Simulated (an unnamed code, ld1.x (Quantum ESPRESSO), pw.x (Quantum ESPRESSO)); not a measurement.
## gallium (Ga): does the RRKJ potential hold in the solid?

Ga (Z = 31), norm-conserving RRKJ (Kleinman–Bylander form), made with ld1.x (Quantum ESPRESSO) 7.5 (PBEsol, scalar-relativistic). Core [Ar] 3d10, reference 4s1.5 4p1.5. Waves: 4p (bound): rc 2.65 bohr; 4s (bound): rc 1.70 bohr. Local part: the s channel. Core correction: none. rho0 = 0.001.

Atomic tests: cutoffs needed: 15 Ry and 35 Ry (the cutoffs (Ry, on a coarse ladder) from which the occupation-weighted sum of valence levels, in a spherical-Bessel basis at the reference potential, stays within 10 and 1 mRy of its value at 400 Ry); ghost test: no extra level below or beside the all-electron valence levels (p, s, d, f tested) (spherical-Bessel basis up to 400 Ry, 20 bohr box); largest excitation error: +36 meV (all-electron minus pseudo) for 4s0 4p3, out of 7 test configurations.

Crystal test: bcc Ga in pw.x 7.5, no spin, 14³ k-points, Fermi–Dirac smearing 0.01 Ry, cutoffs 45/180 Ry. The reference is all-electron LAPW (unnamed code) with the same functional, mesh and smearing; V0 and B0 come from Birch–Murnaghan fits to the pressures at five volumes. Errors are pseudo minus all-electron; Δ is the rms difference of the E(V) curves that follow from these fits, minima aligned, over ±6 % about the mean V0. Mesh and smearing are coarse, so the numbers serve the comparison and aren't converged zero-temperature values; the lattice is a test structure that the element need not adopt.

All-electron: a0 = 3.298 Å (V0 = 17.94 Å³/atom), B0 = 59.1 GPa.

Question: How far does the potential miss the all-electron equation of state?

Answer: mean pressure error (GPa): -10.22. The pressure does not cross zero within the volumes sampled, so no fit is given. This is a poor potential for the solid. The atomic tests give no hint of an error of this size, and its cause was not traced.

```json
{"V (Å³/atom)": "17.214", "P all-electron (GPa)": "2.71", "P pseudo (GPa)": "-9.56"}
{"V (Å³/atom)": "17.667", "P all-electron (GPa)": "0.93", "P pseudo (GPa)": "-10.18"}
{"V (Å³/atom)": "18.120", "P all-electron (GPa)": "-0.58", "P pseudo (GPa)": "-10.68"}
{"V (Å³/atom)": "18.573", "P all-electron (GPa)": "-1.88", "P pseudo (GPa)": "-11.08"}
{"V (Å³/atom)": "19.026", "P all-electron (GPa)": "-2.99", "P pseudo (GPa)": "-11.38"}
```

Question: At the middle volume, how do free energy and pressure move when the wave cutoff is lowered (ecutrho kept at four times it)?

Answer:

| cutoff (Ry) | shift of F (meV/atom) | shift of P (GPa) |
| --- | --- | --- |
| 20 | +91.6 | -0.54 |
| 27 | +43.8 | -1.17 |
| 36 | +5.0 | -0.36 |

The run at the middle volume (104 k-points, 6 iterations) took about 5.6 s on one core of a shared host (Neoverse-V1, 32 threads, 247 GiB, load 34).
